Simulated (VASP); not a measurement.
# Na: molecular dynamics of the melt, by tags of the pair correlation

Na, Im-3m (no. 229), 36 atoms in the cell. PBEsol, molecular dynamics; PAW potentials Na (PBE set).

| Tags of the pair correlation | Mean pressure (GPa) | Mean temperature (K) | Spread of the conserved energy (meV/atom) | Rise of the mean potential energy above the start (meV/atom) | Electronic steps per ionic step after the first | Time (s) |
|---|---|---|---|---|---|---|
| defaults | -0.49 | 408 | 0.04 | -22.3 | 4.0 | 1400 |
| NBLOCK 2, APACO 6, NPACO 100 | -0.49 | 408 | 0.04 | -22.3 | 4.0 | 1388 |

Limits: 800 fs of 36 atoms are too short for converged averages.

## Input of the first row

INCAR.step1:
```
  GGA = PS
  PREC = Normal
  ENCUT = 260
  EDIFF = 1E-5
  NELMIN = 4
  NELM = 60
  ALGO = Fast
  LREAL = Auto
  LASPH = True
  ISMEAR = -1
  SIGMA = 0.05
  ISYM = 0
  LWAVE = False
  LCHARG = False
  IBRION = 0
  POTIM = 2.0
  ISIF = 2
  RANDOM_SEED = 254291 0 0
  NSW = 150
  TEBEG = 820
  TEEND = 820
  MDALGO = 0
  SMASS = -1
  NBLOCK = 5
  KPAR = 2
  NCORE = 4
```

INCAR.step2, as INCAR.step1 but for:
```
- NSW = 150
- TEEND = 820
+ NSW = 100
+ TEEND = 410
```

INCAR.step3, as INCAR.step2 but for:
```
- NSW = 100
- TEBEG = 820
- MDALGO = 0
- SMASS = -1
- NBLOCK = 5
+ NSW = 400
+ TEBEG = 410
+ MDALGO = 2
+ SMASS = 0
```

KPOINTS:
```
k-points
0
Monkhorst-Pack
  2 2 1
```

POSCAR.step1:
```
Na
1.0
   -6.6900711488      6.6900711488      6.6900711488
    6.6900711488     -6.6900711488      6.6900711488
    8.9200948651      8.9200948651     -8.9200948651
Na
36
Direct
    0.0000000000      0.0000000000      0.0000000000
    0.0000000000      0.0000000000      0.2500000000
    0.0000000000      0.0000000000      0.5000000000
    0.0000000000      0.0000000000      0.7500000000
    0.0000000000      0.3333333333      0.0000000000
    0.0000000000      0.3333333333      0.2500000000
    0.0000000000      0.3333333333      0.5000000000
    0.0000000000      0.3333333333      0.7500000000
    0.0000000000      0.6666666667      0.0000000000
    0.0000000000      0.6666666667      0.2500000000
    0.0000000000      0.6666666667      0.5000000000
    0.0000000000      0.6666666667      0.7500000000
    0.3333333333      0.0000000000      0.0000000000
    0.3333333333      0.0000000000      0.2500000000
    0.3333333333      0.0000000000      0.5000000000
    0.3333333333      0.0000000000      0.7500000000
    0.3333333333      0.3333333333      0.0000000000
    0.3333333333      0.3333333333      0.2500000000
    0.3333333333      0.3333333333      0.5000000000
    0.3333333333      0.3333333333      0.7500000000
    0.3333333333      0.6666666667      0.0000000000
    0.3333333333      0.6666666667      0.2500000000
    0.3333333333      0.6666666667      0.5000000000
    0.3333333333      0.6666666667      0.7500000000
    0.6666666667      0.0000000000      0.0000000000
    0.6666666667      0.0000000000      0.2500000000
    0.6666666667      0.0000000000      0.5000000000
    0.6666666667      0.0000000000      0.7500000000
    0.6666666667      0.3333333333      0.0000000000
    0.6666666667      0.3333333333      0.2500000000
    0.6666666667      0.3333333333      0.5000000000
    0.6666666667      0.3333333333      0.7500000000
    0.6666666667      0.6666666667      0.0000000000
    0.6666666667      0.6666666667      0.2500000000
    0.6666666667      0.6666666667      0.5000000000
    0.6666666667      0.6666666667      0.7500000000
```

Commands (each step's output is kept before the next begins):
```
cat potpaw_PBE.64/Na/POTCAR > POTCAR
cp INCAR.step1 INCAR
cp POSCAR.step1 POSCAR
mpirun -np 8 vasp_std > vasp.out
cp CONTCAR POSCAR
cp INCAR.step2 INCAR
mpirun -np 8 vasp_std > vasp.out
cp CONTCAR POSCAR
cp INCAR.step3 INCAR
mpirun -np 8 vasp_std > vasp.out
```

Changes of the last row against the first:
```
(step 3)
+ NBLOCK = 2
+ APACO = 6
+ NPACO = 100
```

VASP 6.6.1 took 1400 s on 8 cores (AMD EPYC 7R13 (Zen 3)), a shared host.
